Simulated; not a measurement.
The cell was built from the fluorite type and relaxed in the same program, and has space group Fm-3m; it needn't be a known or the stable phase.

TiBr₂: DFT, PBE, all-electron LAPW, scalar-relativistic.

```yaml
crystal:
  lattice:
    - [0.0, 3.2893114244, 3.2893114244]
    - [3.2893114244, 0.0, 3.2893114244]
    - [3.2893114244, 3.2893114244, 0.0]
  atoms:
    - { symbol: Ti, position: [0.0, 0.0, 0.0] }
    - { symbol: Br, position: [0.25, 0.25, 0.25] }
    - { symbol: Br, position: [0.75, 0.75, 0.75] }
kpoints:
  mp_grid: { grid: [12, 12, 12] }
  band_path:
    path:
      - [0.0, 0.0, 0.0]
      - [0.5, 0.0, 0.5]
      - [0.625, 0.25, 0.625]
      - [0.375, 0.375, 0.75]
      - [0.0, 0.0, 0.0]
      - [0.5, 0.5, 0.5]
      - [0.5, 0.25, 0.75]
      - [0.5, 0.0, 0.5]
    npoints: 8
scf:
  occupations: { method: fermi_dirac, width: 0.05 }
hamiltonian:
  xc: pbe
  pseudopotentials: { kind: all_electron, lapw: { basis_error: 0.0005 } }
output:
  forces: true
  stress: true
  eigenvalues: true
  fatbands: true
  populations: true
  dos: { projected: true, de: 0.2, e_range: [-14, 8] }
```

Output:

```
Ti: projections on atomic orbitals take those of the free atom 1s2 2s2 2p6 3s2 3p6 3d2 4s2, of charge +0.00 (hamiltonian.pseudopotentials.projection_atoms)
Br: projections on atomic orbitals take those of the free atom 1s2 2s2 2p6 3s2 3p6 3d10 4s2 4p5, of charge +0.00 (hamiltonian.pseudopotentials.projection_atoms)
LAPW: plane waves up to 7.658 Å⁻¹, error target 5.0e-4 eV per atom; small_component_spin mean_spin; Ti in spheres of 1.473 Å, 12 of its electrons in bands, Dirac shells []; Br in spheres of 1.375 Å, 25 of its electrons in bands, Dirac shells []
Engine: dft
Pseudopotentials: kind: all_electron
Pseudopotential: Ti, LAPW, valence charge 12, Koelling and Harmon's equation, gaussian nucleus
Pseudopotential: Br, LAPW, valence charge 25, Koelling and Harmon's equation, gaussian nucleus
Functional definition: PBE
  parameter kappa = 0.804
  parameter beta = 0.06672455060314922
  exchange = pbe_x(kappa = kappa, mu = beta*pi^2/3)
  correlation = pbe_c(beta = beta)
Crystal: 3 atoms, lattice volume = 71.178 Å³
Basis set: ecut = 223.41091678937022 eV, 537 PW (Γ), exchange–correlation at level 2
Bands: 38, of which v1, the nominal top of the filled ones, is band 31 counted from 1 (30 counted from 0)
Symmetry: 48 space group operations
Space group: Fm-3m (ITA 225), of the structure as read, at distance tolerance 4.1e-5 Å
k-points: 72 of 1728
Non-local potential: Ti, projectors of the file, none
Non-local potential: Br, projectors of the file, none
Initial density: superposition of atomic densities (chi_scale 0.1, normalization cell, long waves kept (reshape's long-wave potential 0.00 eV rms))
Initial wavefunctions: plane waves of lowest kinetic energy (no species holds an atomic orbital)
Functional: x = pbe(κ = 0.804, μ = 0.2195149727645171), c = pbe(β = 0.06672455060314922)
iter 1 solved again at ethr=2.24e-4 eV; its pass at ethr=1.00e-1 eV (dr2=1.39e-1 eV) is discarded
SCF iter   1: F=—  HF=-165085.233989 eV  |F-HF|=—  |Δ(HF+E_count)|=         —  Δρ=1.23e-2  dr2=1.39e-1  ethr=2.24e-4  ⟨swp⟩=3.0  Hψ=17891  notcnv=0
preconditioner: auto → LDOS  [metal: Δε(μ)=0.006 eV  Ē_g=9.512 eV  σ=0.050 eV  W_gap=0.03  n_scr=14 (ndim 8)  ℏωp=18.7 eV  f_vac=0.098  D(μ)=11.44/eV (n_scr^D=168)  β→1.0]
SCF iter   2: F=—  HF=-165085.245567 eV  |F-HF|=—  |Δ(HF+E_count)|=   1.16e-2  Δρ=4.50e-3  dr2=3.81e-2  ethr=2.24e-4  ⟨swp⟩=2.0  Hψ=8373  notcnv=0
SCF iter   3: F=—  HF=-165085.241973 eV  |F-HF|=—  |Δ(HF+E_count)|=   3.59e-3  Δρ=3.08e-3  dr2=1.51e-2  ethr=6.14e-5  ⟨swp⟩=2.0  Hψ=8377  notcnv=0
SCF iter   4: F=—  HF=-165085.240189 eV  |F-HF|=—  |Δ(HF+E_count)|=   1.78e-3  Δρ=1.51e-3  dr2=3.57e-3  ethr=2.43e-5  ⟨swp⟩=2.1  Hψ=8314  notcnv=0
iter 5 solved again at ethr=4.58e-7 eV; its pass at ethr=5.75e-6 eV (dr2=2.84e-4 eV) is discarded
SCF iter   5: F=—  HF=-165085.238672 eV  |F-HF|=—  |Δ(HF+E_count)|=         —  Δρ=5.16e-4  dr2=2.83e-4  ethr=4.58e-7  ⟨swp⟩=2.0  Hψ=13818  notcnv=0
the basis was enlarged: its passes take 998.6 KiB over the memory plan, 1 of 1 planned eigensolver slots
SCF iter   6: F=—  HF=-165085.238898 eV  |F-HF|=—  |Δ(HF+E_count)|=   2.26e-4  Δρ=1.52e-4  dr2=2.66e-5  ethr=4.57e-7  ⟨swp⟩=3.0  Hψ=8423  notcnv=0
SCF iter   7: F=—  HF=-165085.238811 eV  |F-HF|=—  |Δ(HF+E_count)|=   8.79e-5  Δρ=5.81e-5  dr2=3.28e-6  ethr=4.29e-8  ⟨swp⟩=2.9  Hψ=8340  notcnv=0
SCF iter   8: F=—  HF=-165085.238821 eV  |F-HF|=—  |Δ(HF+E_count)|=   1.05e-5  Δρ=1.57e-5  dr2=1.80e-7  ethr=5.29e-9  ⟨swp⟩=3.0  Hψ=8832  notcnv=0
SCF iter   9: F=-165085.238822 eV  HF=-165085.238822 eV  |F-HF|=2.66e-8  |Δ(HF+E_count)|=   5.34e-7  Δρ=3.07e-6  dr2=5.59e-9  ethr=2.90e-10  ⟨swp⟩=3.0  Hψ=8812  notcnv=0
SCF 1 converged in 9 iterations: F = -165085.238822 eV  dr2 = 5.59e-9
the search or the solves at the SCF's close seem to have found levels that the self-consistency loop had missed (the run counts 1). By its estimate they hold under 1e-12 electrons; where the run keeps them, the occupations were computed again with them
NSCF: frozen V_eff on 57 k-points
SCF converged after 9 iterations
Free energy (F): -165085.238822 eV
Harris-Foulkes:  -165085.238822 eV  (|F-HF|=2.66e-8)
Internal energy: -165085.151449 eV  (E = F + TS)
E sigma→0 (E₀):  -165085.195136 eV
Entropy (-TS):   -0.087372 eV (-29.124 meV/atom)
Fermi energy:    10.513312 eV
--- Per-component energies (eV) ---
  E_band       = -4010.060376
  E_kinetic    = 168873.099280
  E_xc         = -6171.418322
  E_electrostatic = -327786.832407  (all electrons and nuclei)
  E_smearing   = -0.087372  (= −TS)
  E_closure    = 0.000000  (closes the sum)
  E_atoms      = -165073.676888  (free atoms, spherical and without spin; not in F)
  Σ components = -165085.238822   (vs F -165085.238822, Δ=0.00e0)
  Basis errors (estimates in eV, not in F): energy 1.8e-4 per atom: plane waves 1.6e-4 (8.6e-5 summed), levels above the bands 1.9e-33, relativity 3.6e-8, radial functions 2.1e-5, core shells 1.3e-8; eigenvalues (radial functions only) 8.6e-7; not estimated: angular momenta, meshes, grids; target (lapw.basis_error) 5.0e-4; muffin-tin radii Ti 1.473 Å, Br 1.375 Å
--- Forces (eV/Å), atoms counted from 1 ---
  atom   1  Ti    -0.00000000     0.00000000    -0.00000000
  atom   2  Br     0.00000000     0.00000000    -0.00000000
  atom   3  Br    -0.00000000     0.00000000    -0.00000000
  max |Σ_I F_I| component: 4.05e-18 eV/Å
--- Stress (GPa, compression-positive) ---
       -0.003783      -0.000000      -0.000000
       -0.000000      -0.003783       0.000000
       -0.000000       0.000000      -0.003783
  P = ⅓ Tr σ = -0.0038 GPa (-0.038 kbar)
--- Band table (eV; the first three rows and the last of 72) ---
  k-point 0: bands = ["-223.2599", "-223.2599", "-158.6760", "-158.6760", "-158.6760", "-158.6760", "-158.6760", "-158.6760", "-51.9729", "-51.9729", "-51.9724", "-51.9724", "-51.9724", "-51.9719", "-51.9719", "-51.9719", "-51.9709", "-51.9709", "-47.3533", "-23.6318", "-23.6318", "-23.6318", "-7.0791", "-5.1756", "4.4290", "4.4290", "4.4290", "7.2840", "7.2840", "7.2840", "10.2147", "10.2147", "12.1795", "12.2000", "12.2000", "12.2000", "13.9630", "13.9630"]
  k-point 1: bands = ["-223.2599", "-223.2599", "-158.6760", "-158.6760", "-158.6760", "-158.6760", "-158.6760", "-158.6760", "-51.9728", "-51.9728", "-51.9724", "-51.9724", "-51.9724", "-51.9719", "-51.9719", "-51.9719", "-51.9710", "-51.9710", "-47.3532", "-23.6323", "-23.6319", "-23.6319", "-7.0465", "-5.2127", "4.4588", "4.4588", "4.4825", "7.1004", "7.1789", "7.1789", "10.2774", "10.2774", "11.9988", "12.1418", "12.1418", "12.4527", "14.1308", "14.1308"]
  k-point 2: bands = ["-223.2599", "-223.2599", "-158.6760", "-158.6760", "-158.6760", "-158.6760", "-158.6760", "-158.6760", "-51.9728", "-51.9728", "-51.9724", "-51.9724", "-51.9724", "-51.9719", "-51.9719", "-51.9719", "-51.9711", "-51.9711", "-47.3532", "-23.6335", "-23.6320", "-23.6320", "-6.9512", "-5.3187", "4.5470", "4.5470", "4.6252", "6.6656", "6.9101", "6.9101", "10.4050", "10.4050", "11.6124", "12.0353", "12.0353", "13.1353", "14.4704", "14.5763"]
  k-point 71: bands = ["-223.2599", "-223.2599", "-158.6760", "-158.6760", "-158.6760", "-158.6760", "-158.6760", "-158.6760", "-51.9725", "-51.9725", "-51.9724", "-51.9723", "-51.9722", "-51.9722", "-51.9720", "-51.9720", "-51.9714", "-51.9714", "-47.3529", "-23.6365", "-23.6365", "-23.6340", "-6.0889", "-6.0889", "3.3956", "3.6574", "5.5441", "5.5441", "7.3681", "8.0652", "10.5665", "10.6381", "11.1227", "11.1227", "11.7514", "14.4584", "15.4504", "16.9957"]
--- Löwdin populations: 3 sites ---
  site symbol       q [e]
     0     Ti     21.3160
     1     Br     35.2614
     2     Br     35.2614
  spilling = 0.001753 (of n_electrons = 92.000000)
```

populations.tsv:

```
# site	symbol	l	j	q
# orbitals = lowdin
# n_electrons = 92.000000
# spilling = 0.001753
# projection_atom_Ti: 1s2 2s2 2p6 3s2 3p6 3d2 4s2
# projection_atom_Br: 1s2 2s2 2p6 3s2 3p6 3d10 4s2 4p5
0	Ti	0_1S	-	1.999997
0	Ti	0_2S	-	1.999831
0	Ti	0_3S	-	1.994479
0	Ti	0_4S	-	0.509095
0	Ti	1_2P	-	5.999998
0	Ti	1_3P	-	5.999139
0	Ti	2_3D	-	2.813418
1	Br	0_1S	-	1.999997
1	Br	0_2S	-	1.999876
1	Br	0_3S	-	1.997425
1	Br	0_4S	-	1.904493
1	Br	1_2P	-	5.999998
1	Br	1_3P	-	5.999523
1	Br	1_4P	-	5.360233
1	Br	2_3D	-	9.999849
2	Br	0_1S	-	1.999997
2	Br	0_2S	-	1.999876
2	Br	0_3S	-	1.997425
2	Br	0_4S	-	1.904493
2	Br	1_2P	-	5.999998
2	Br	1_3P	-	5.999523
2	Br	1_4P	-	5.360233
2	Br	2_3D	-	9.999849
```

The run behind this (3 atoms in its input) took 65 s of wall time on one thread (processor not recorded). The program was a development build.
